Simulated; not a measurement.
A trial cell of FeCo3, before relaxation:

```cif
data_structure
_symmetry_space_group_name_H-M 'P 1'
_symmetry_Int_Tables_number 1
_cell_length_a 2.4567
_cell_length_b 2.4567
_cell_length_c 8.1726
_cell_angle_alpha 90.000
_cell_angle_beta 90.000
_cell_angle_gamma 120.000
_cell_volume 42.72
loop_
_atom_site_label
_atom_site_type_symbol
_atom_site_fract_x
_atom_site_fract_y
_atom_site_fract_z
_atom_site_occupancy
Fe1 Fe 0.33333 0.66667 0.00000 1
Co1 Co 0.33333 0.66667 0.50000 1
Co2 Co 0.66667 0.33333 0.25000 1
Co3 Co 0.66667 0.33333 0.75000 1
```

Computed with DFT PBE, scalar-relativistic, plane waves, PAW. Cutoff 420 eV, Gaussian smearing, Γ-centred meshes. Cell and atoms relax first on a coarse mesh and then on a finer one. In between, the cell is made exact in the group found at 0.06 Å. In metals the finer mesh still leaves noise of several meV/atom or more. The steps can't lower the symmetry of their start. Collinear spin, starting moments Fe 4.0; Co 3.0 (×3) μB.

A guess keeps its type if space group and coordination stay and the shape of the cell changes little (axis ratios within about 15 %, angles within 6°); the volume may change.

Problem. Will the relaxed cell still be of the starting type?

Solution. It keeps its type. The symmetry stays P-6m2 (No. 187). The volume per atom grows by 3.8 %, from 10.7 to 11.1 Å³. The shortest distance goes from 2.46 Å (Co–Co and Fe–Fe) to 2.47 Å (Co–Co). The ratio c/a of the conventional cell changes by a factor of 0.99. Counting neighbours within 15 % of an atom's shortest distance, the start has Co 12, Fe 12 and the end Co 12, Fe 12.

The last run used collinear spin, a 24×24×6 mesh (in the run's order of axes) for its 4-atom cell and Gaussian smearing of 0.10 eV. The magnetic state reached may not be the lowest. A structure relaxed within its symmetry needn't be a true minimum.

Wall time of the runs with 4 atoms in the input, where recorded: PBE single point, 12 s; PBE cell relaxation (2 runs), 50 s to 4.2 min each. They ran on 4 threads of Intel Xeon at 2.7 GHz. Launch command: `dft run input.yaml --threads 4 --pin off --max-ram 8192MiB --backend cpu --events-out ev --progress --plain --runs-dir out`. The times give a sense of scale, and aren't a controlled comparison. The hosts were shared, so the times are rough. The program was a development build.
